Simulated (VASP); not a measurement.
# NaF in VASP: relaxation of the atoms with PBE

Aim: the relaxation of the atoms of NaF with PBE.

Everything below comes from runs of VASP 6.6.1. Logs are shortened: lines on timing, memory, paths and dates and some standing lists are left out, and cuts for length are marked.

### 1 The structure

The cell holds a slab with vacuum, 8 atoms: a = 3.319 Å, b = 3.319 Å, c = 21.041 Å, α = 90.00°, β = 90.00°, γ = 90.00°.

The cell was built by a generator and needn't be a form met in nature.

### 2 Relaxation of the atoms, PBE

Contents of INCAR:

```
  ALGO = Normal
  DIPOL = 0.5 0.5 0.500
  EDIFF = 1E-6
  EDIFFG = -0.01
  ENCUT = 520
  GGA = PE
  IBRION = 2
  IDIPOL = 3
  ISIF = 2
  ISMEAR = 0
  KPAR = 2
  LASPH = True
  LCHARG = False
  LDIPOL = True
  LREAL = False
  LWAVE = False
  NELM = 120
  NSW = 90
  PREC = Accurate
  SIGMA = 0.03
```

Contents of KPOINTS:

```
k-points
0
Gamma
  8 8 1
```

Contents of POSCAR:

```
NaF
1.0
    3.3190602400      0.0000000000      0.0000000000
    0.0000000000      3.3190602400      0.0000000000
    0.0000000000      0.0000000000     21.0407900000
Na F
4 4
Direct
    0.0000000000      0.0000000000      0.3326871300
    0.5000000000      0.5000000000      0.4442290400
    0.0000000000      0.0000000000      0.5557709600
    0.5000000000      0.5000000000      0.6673128700
    0.5000000000      0.5000000000      0.3326871300
    0.0000000000      0.0000000000      0.4442290400
    0.5000000000      0.5000000000      0.5557709600
    0.0000000000      0.0000000000      0.6673128700
```

Potentials or basis: VASP PAW PBE potentials, release 64 (Na_pv, F).

Command:

```sh
$ cat potpaw_PBE.64/Na_pv/POTCAR potpaw_PBE.64/F/POTCAR > POTCAR
$ mpirun -np 2 vasp_std > vasp.out
```

OUTCAR:

```text
EDIFF = 1E-6
   EDIFFG = -0.01
   ENCUT = 520
   GGA = PE
   IBRION = 2
   ISIF = 2
   ISMEAR = 0
   LASPH = True
   LREAL = False
   NELM = 120
   NSW = 90
   PREC = Accurate

 ion  position               nearest neighbor table
   1  0.000  0.000  0.333-   6 2.35   5 2.35   5 2.35   5 2.35   5 2.35
   2  0.500  0.500  0.444-   5 2.35   6 2.35   6 2.35   6 2.35   6 2.35   7 2.35
   3  0.000  0.000  0.556-   8 2.35   7 2.35   7 2.35   7 2.35   7 2.35   6 2.35
   4  0.500  0.500  0.667-   7 2.35   8 2.35   8 2.35   8 2.35   8 2.35
   5  0.500  0.500  0.333-   2 2.35   1 2.35   1 2.35   1 2.35   1 2.35
   6  0.000  0.000  0.444-   1 2.35   2 2.35   2 2.35   2 2.35   2 2.35   3 2.35
   7  0.500  0.500  0.556-   4 2.35   3 2.35   3 2.35   3 2.35   3 2.35   2 2.35
   8  0.000  0.000  0.667-   3 2.35   4 2.35   4 2.35   4 2.35   4 2.35

  LATTYP: Found a simple tetragonal cell.
 ALAT       =     3.3190602400
 C/A-ratio  =     6.3393817763

  Lattice vectors:

 A1 = (   3.3190602400,   0.0000000000,   0.0000000000)
 A2 = (   0.0000000000,   3.3190602400,   0.0000000000)
 A3 = (   0.0000000000,   0.0000000000,  21.0407900000)

Analysis of symmetry for initial positions (statically):
=====================================================================
 Subroutine PRICEL returns:
 Original cell was already a primitive cell.

 Routine SETGRP: Setting up the symmetry group for a
 simple tetragonal supercell.

 Subroutine GETGRP returns: Found 16 space group operations
 (whereof  8 operations were pure point group operations)
 out of a pool of 16 trial point group operations.

The static configuration has the point symmetry C_4v.
 The point group associated with its full space group is D_4h.

Analysis of symmetry for dynamics (positions and initial velocities):
=====================================================================
 Subroutine PRICEL returns:
 Original cell was already a primitive cell.

 Routine SETGRP: Setting up the symmetry group for a
 simple tetragonal supercell.

 Subroutine GETGRP returns: Found 16 space group operations
 (whereof  8 operations were pure point group operations)
 out of a pool of 16 trial point group operations.

The dynamic configuration has the point symmetry C_4v.
 The point group associated with its full space group is D_4h.

 Subroutine INISYM returns: Found 16 space group operations
 (whereof  8 operations are pure point group operations),
 and found     1 'primitive' translations

----------------------------------------------------------------------------------------

                                     Primitive cell

  volume of cell :     231.7887

  direct lattice vectors                    reciprocal lattice vectors
     3.319060240  0.000000000  0.000000000     0.301290103  0.000000000  0.000000000
     0.000000000  3.319060240  0.000000000     0.000000000  0.301290103  0.000000000
     0.000000000  0.000000000 21.040790000     0.000000000  0.000000000  0.047526733

  length of vectors
     3.319060240  3.319060240 21.040790000     0.301290103  0.301290103  0.047526733

  position of ions in fractional coordinates (direct lattice)
     0.000000000  0.000000000  0.332687130
     0.500000000  0.500000000  0.444229040
     0.000000000  0.000000000  0.555770960
     0.500000000  0.500000000  0.667312870
     0.500000000  0.500000000  0.332687130
     0.000000000  0.000000000  0.444229040
     0.500000000  0.500000000  0.555770960
     0.000000000  0.000000000  0.667312870

  ion indices of the primitive-cell ions
   primitive index   ion index
                 1           1
                 2           2
                 3           3
                 4           4
                 5           5
                 6           6
                 7           7
                 8           8

[... 41 lines left out ...]
  0.500000  0.375000  0.000000      4.000000
  0.500000  0.500000  0.000000      1.000000
   k-points           NKPTS =     15   k-points in BZ     NKDIM =     15   number of bands    NBANDS=     33
   number of dos      NEDOS =    301   number of ions     NIONS =      8
   total plane-waves  NPLWV = 125440
   dimension x,y,z NGX =    28 NGY =   28 NGZ =  160
   dimension x,y,z NGXF=    56 NGYF=   56 NGZF=  320
   ions per type =               4   4
   NGX,Y,Z   is equivalent  to a cutoff of  14.02, 14.02, 12.64 a.u.
   NGXF,Y,Z  is equivalent  to a cutoff of  28.05, 28.05, 25.28 a.u.
 SYSTEM =  unknown system
   PREC   = accura    normal or accurate (medium, high low for compatibility)
   ISTART =      0    job   : 0-new  1-cont  2-samecut
   ICHARG =      2    charge: 1-file 2-atom 10-const
   ISPIN  =      1    spin polarized calculation?
   LNONCOLLINEAR =      F non collinear calculations
   LSORBIT =      F    spin-orbit coupling
   LASPH  =      T    aspherical Exc in radial PAW
   ENCUT  =  520.0 eV  38.22 Ry    6.18 a.u.   6.17  6.17 39.12*2*pi/ulx,y,z
   NELM   =    120;   NELMIN=  2; NELMDL= -5     # of ELM steps
   EDIFF  = 0.1E-05   stopping-criterion for ELM
   LREAL  =      F    real-space projection
   EDIFFG = -.1E-01   stopping-criterion for IOM
   NSW    =     90    number of steps for IOM
   IBRION =      2    ionic relax: 0-MD 1-quasi-New 2-CG
   NFREE  =      1    steps in history (QN), initial steepest desc. (CG)
   ISIF   =      2    stress and relaxation
   ISYM   =      2    0-nonsym 1-usesym 2-fastsym
   POTIM  = 0.5000    time-step for ionic-motion
   TEBEG  =    0.0;   TEEND  =   0.0 temperature during run
   PSTRESS=    0.0 pullay stress
   NELECT =      56.0000    total number of electrons
   NUPDOWN=      -1.0000    fix difference up-down
   EMIN   =  10.00;   EMAX   =-10.00  energy-range for DOS
   EFERMI =   0.00;   METHOD = LEGACY
   ISMEAR =     0;   SIGMA  =   0.03  broadening in eV -4-tet -1-fermi 0-gaus
   EFERMI_NEDOS =   21; number of points for ismear=-14 and -15
   IALGO  =     38    algorithm
   IMIX   =      4    mixing-type and parameters
     AMIX     =   0.40;   BMIX     =  1.00
     AMIX_MAG =   1.60;   BMIX_MAG =  1.00
  volume/ion in A,a.u.               =      28.97       195.52
  Fermi-wavevector in a.u.,A,eV,Ry     =   1.019624  1.926810 14.145068  1.039633
  Thomas-Fermi vector in A             =   2.153148
   LORBIT       =      0    0 simple, 1 ext, 2 COOP (PROOUT), +10 PAW based schemes
   GGA     = PE    functional components
   LHFCALC =     F    Hartree Fock is set to
   AEXX    =    0.0000 exact exchange contribution
   IVDW    =     0    specifies the selected vdW correction
   LEPSILON=     F    determine dielectric tensor
   LRPA    =     F    only Hartree local field effects (RPA)
 conjugate gradient relaxation of ions
 non-spin polarized calculation
 Gauss-broadening in eV      SIGMA  =   0.03
  energy-cutoff  :      520.00
  volume of cell :      231.79
 maximum number of plane-waves:      6272
 NGX is ok and might be reduce to    28
   NGX = 13   NGY = 13   NGZ = 79

--------------------------------------- Ionic step        1  -------------------------------------------

 number of electron      56.0000002 magnetization

 Free energy of the ion-electron system (eV)
  ---------------------------------------------------
  ext. energy  EPLUGINS =         0.00000000
  ---------------------------------------------------
  free energy    TOTEN  =       -33.90274254 eV

  energy without entropy =      -33.90274254  energy(sigma->0) =      -33.90274254

------------------------ aborting loop because EDIFF is reached ----------------------------------------

  FORCE on cell =-STRESS in cart. coord.  units (eV):
  Direction    XX          YY          ZZ          XY          YZ          ZX
  --------------------------------------------------------------------------------------
  -------------------------------------------------------------------------------------
  Total       -1.1153824     -1.1153824     -0.0806670      0.0000000      0.0000000      0.0000000
  in kB       -7.7097814     -7.7097814     -0.5575890      0.0000000      0.0000000      0.0000000
  external PRESSURE =      -5.3257172 kB  Pullay stress =       0.0000000 kB
[... 71 lines left out ...]
--------------------------------------- Ionic step        3  -------------------------------------------

 number of electron      56.0000009 magnetization

 dipolmoment           0.000000      0.000000     -0.000000 electrons x Angstroem

------------------------ aborting loop because EDIFF is reached ----------------------------------------

  FORCE on cell =-STRESS in cart. coord.  units (eV):
  Direction    XX          YY          ZZ          XY          YZ          ZX
  --------------------------------------------------------------------------------------
  -------------------------------------------------------------------------------------
  Total       -1.1104908     -1.1104908     -0.0857877      0.0000000      0.0000000      0.0000000
  in kB       -7.6759694     -7.6759694     -0.5929843      0.0000000      0.0000000      0.0000000
  external PRESSURE =      -5.3149744 kB  Pullay stress =       0.0000000 kB
[... 71 lines left out ...]
--------------------------------------- Ionic step        5  -------------------------------------------

 number of electron      56.0000012 magnetization

 dipolmoment           0.000000      0.000000      0.000000 electrons x Angstroem

 Free energy of the ion-electron system (eV)
  ---------------------------------------------------
  ext. energy  EPLUGINS =         0.00000000
  ---------------------------------------------------
  free energy    TOTEN  =       -33.90493022 eV

  energy without entropy =      -33.90493022  energy(sigma->0) =      -33.90493022

 E-fermi :  -4.5586     XC(G=0):  -4.4751

 val. band max:       -4.7319777696   @ k =   0.0000   0.0000   0.0000
 cond. band min:       0.8887284214   @ k =   0.0000   0.0000   0.0000
 fundamental gap:      5.6207061910
 Fermi energy:        -4.5585803339

 k-point     1 :       0.0000    0.0000    0.0000
  band No.  band energies     occupation
      1     -24.3718      2.00000
      2     -24.3676      2.00000
      3     -24.1583      2.00000
      4     -24.1583      2.00000
      5     -24.1583      2.00000
      6     -24.1583      2.00000
[... 529 lines left out ...]
     32       7.6196      0.00000
     33       7.6362      0.00000

------------------------ aborting loop because EDIFF is reached ----------------------------------------

 vacuum level on the upper side and lower side of the slab       (xc-potential included)        -0.009        -0.009

  FORCE on cell =-STRESS in cart. coord.  units (eV):
  Direction    XX          YY          ZZ          XY          YZ          ZX
  --------------------------------------------------------------------------------------
  -------------------------------------------------------------------------------------
  Total       -1.1141587     -1.1141587     -0.0994816      0.0000000      0.0000000      0.0000000
  in kB       -7.7013226     -7.7013226     -0.6876398      0.0000000      0.0000000      0.0000000
  external PRESSURE =      -5.3634283 kB  Pullay stress =       0.0000000 kB
[... 23 lines left out ...]
  FREE ENERGIE OF THE ION-ELECTRON SYSTEM (eV)
  ---------------------------------------------------
  free  energy   TOTEN  =       -33.9049302162 eV

  energy  without entropy=      -33.9049302162  energy(sigma->0) =      -33.90493022

 reached required accuracy - stopping structural energy minimisation

 vacuum level on the upper side and lower side of the slab         2.047         2.047
```

Wall time 7.4 min (2 MPI ranks of AMD EPYC 7R43 (Zen 3), shared host); peak memory 0.34 GiB.

Results:

```
Free energy                  : -33.9049 eV
Energy gained by relaxing    : 0.3 meV/atom
Ionic steps                  : 5
Largest force after relaxing : 0.006 eV/Å
Band gap on the k mesh       : 5.62 eV, direct
```

Forces on the atoms (eV/Å):
```
Na   0.000  0.000 -0.006
Na   0.000  0.000 -0.002
Na   0.000  0.000  0.002
Na   0.000  0.000  0.006
F    0.000  0.000 -0.003
F    0.000  0.000 -0.004
F    0.000  0.000  0.004
F    0.000  0.000  0.003
```

The path:
| step | energy change (eV) | largest force (eV/Å) | pressure (GPa) |
| --- | --- | --- | --- |
| 1 | 0.0000 | 0.0876 | -0.53 |
| 2 | -0.0012 | 0.0592 | -0.53 |
| 3 | -0.0020 | 0.0240 | -0.53 |
| 4 | -0.0021 | 0.0148 | -0.53 |
| 5 | -0.0022 | 0.0057 | -0.54 |

Final structure:
```
Na F
1.0
     3.31906    0.00000    0.00000
     0.00000    3.31906    0.00000
     0.00000    0.00000   21.04079
Na F
4 4
Direct
  0.00000 0.00000 0.33323
  0.50000 0.50000 0.44400
  0.00000 0.00000 0.55600
  0.50000 0.50000 0.66677
  0.50000 0.50000 0.33202
  0.00000 0.00000 0.44425
  0.50000 0.50000 0.55575
  0.00000 0.00000 0.66798
```

As with any semilocal functional, this PBE gap is likely too small.
